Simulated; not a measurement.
Method: DFT PBE, scalar-relativistic, plane waves, PAW. Settings: cutoff 420 eV, Γ-centred meshes spaced at most about 0.3 Å⁻¹, and about 0.25 Å⁻¹ or finer for metals (2π included), Gaussian smearing. Collinear spin in cells that started with moments and kept them past the coarse steps, no spin elsewhere.

All energies are static (0 K, no zero-point motion).

Two relaxed structures of NaTi2O4:

A. (site moments Ti 0.3 (×2) μB) Space group R-3m (No. 166), trigonal, a = 5.814 Å, c = 8.585 Å. Na is surrounded by 6 O at 2.21 Å, 2 Ti at 2.42 Å and 6 Ti at 3.39 Å; Ti is surrounded by 4 O at 1.87–1.95 Å, 1 Na at 2.42 Å and 3 Na at 3.39 Å; around O on a site of symmetry -3m lie 2 Ti at 1.87 Å; O on a site of symmetry 2/m is surrounded by 2 Ti at 1.95 Å and 2 Na at 2.21 Å.

B. (no spin) Space group P-3m1 (No. 164), trigonal, a = 5.297 Å, c = 4.245 Å. Na is surrounded by 2 O at 2.12 Å, 6 O at 2.65 Å and 6 Ti at 3.20 Å; Ti has 3 O at 1.80 Å and 3 Na at 3.20 Å; O on a site of symmetry 2/m is surrounded by 2 Ti at 1.80 Å; O on a site of symmetry -3m is surrounded by 2 Na at 2.12 Å.

Question: Which would you expect to be lower, and how large is the difference?

Answer: A is lower, by 0.40 eV/atom. A has space group R-3m (No. 166), 12.0 Å³/atom and no gap on its mesh; B has space group P-3m1 (No. 164), 14.7 Å³/atom and no gap. Counting O atoms around Na and Ti (those within 1.25 times the shortest such distance or 1.15 times the sum of covalent radii; a plus sign parts nearer from farther groups), A has Na 6, Ti 4 and B has Na 2+6, Ti 3. Their magnetic states differ too, which can make part of the margin. The denser one is the lower, and pressure would at first widen the difference. Both come from invented guesses. The part of the Crystallography Open Database at hand lists NaTi2O4 in space group No. 62, which no cell shown has.

In such compounds of Ti a zero gap at this level may well be an artefact, since no Hubbard U is applied. In P-3m1 an odd number of electrons in the primitive cell allows no gap without spin; a larger cell or a magnetic state could open one. The magnetic state reached may not be the lowest. Cells relaxed within their symmetry can be saddle points. Some structure types and database cells were kept out of the candidates from the start, so a known form may be missing.

Of two of the runs behind this (PBE cell relaxation; inputs of 7 atoms), the shorter took 2.3 min of wall time and the longer 3.8 min, on one thread of Arm Neoverse V2. Launch command: `dft run input.yaml --threads 1 --pin off --max-ram 2560MiB --backend cpu --events-out ev --progress --plain --runs-dir out`. The hosts were shared, so the times are rough. The program was a development build.
